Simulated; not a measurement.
## Relaxing MgSe in the PbO type

First guess:

```yaml
crystal:
  lattice:
    - [4.47499, 0.00000, 0.00000]
    - [0.00000, 4.47499, 0.00000]
    - [0.00000, 0.00000, 5.68324]
  atoms:
    - { symbol: Mg, position: [0.00000, 0.50000, 0.24000] }
    - { symbol: Mg, position: [0.50000, 0.00000, 0.76000] }
    - { symbol: Se, position: [0.00000, 0.00000, 0.00000] }
    - { symbol: Se, position: [0.50000, 0.50000, 0.00000] }
```

Level of theory: DFT, r2SCAN, PAW with the program's default frozen-core files, scalar-relativistic.

Cell and atoms relax within the symmetry of the start on a 8×8×6 k mesh with 0.03 eV Fermi–Dirac smearing.

The start is built from a prototype, known or not as a phase of this compound; the cutoff is 500 eV.

(1) What is the pressure of the first guess?

(2) What does it relax to?

(3) How much energy does the relaxation release?

## Answers

(1) 3.75 GPa.

(2) a = 5.188 Å, b = 5.188 Å, c = 5.096 Å, α = 90.00°, β = 90.00°, γ = 90.00° (conventional cell), 34.29 Å³ per atom:
```xyz
4
Lattice="5.1879 0.0000 0.0000 0.0000 5.1879 0.0000 0.0000 0.0000 5.0965" Properties=species:S:1:pos:R:3 pbc="T T T"
Mg    0.0000    2.5939   -0.0032
Mg    2.5939    0.0000    5.0996
Se    0.0000    0.0000    0.0000
Se    2.5939    2.5939    0.0000
```

(3) 697 meV/atom.

Time and hardware: the run behind this (4 atoms in its input) took 6.5 min of wall time on one thread of Arm Neoverse V1, with a peak memory of 0.79 GiB. The command was `dft run input.yaml --threads 1 --pin off --max-ram 3072MiB --backend cpu --events-out ev --progress --plain --runs-dir out`. The host was shared with other jobs. The program was a development build.
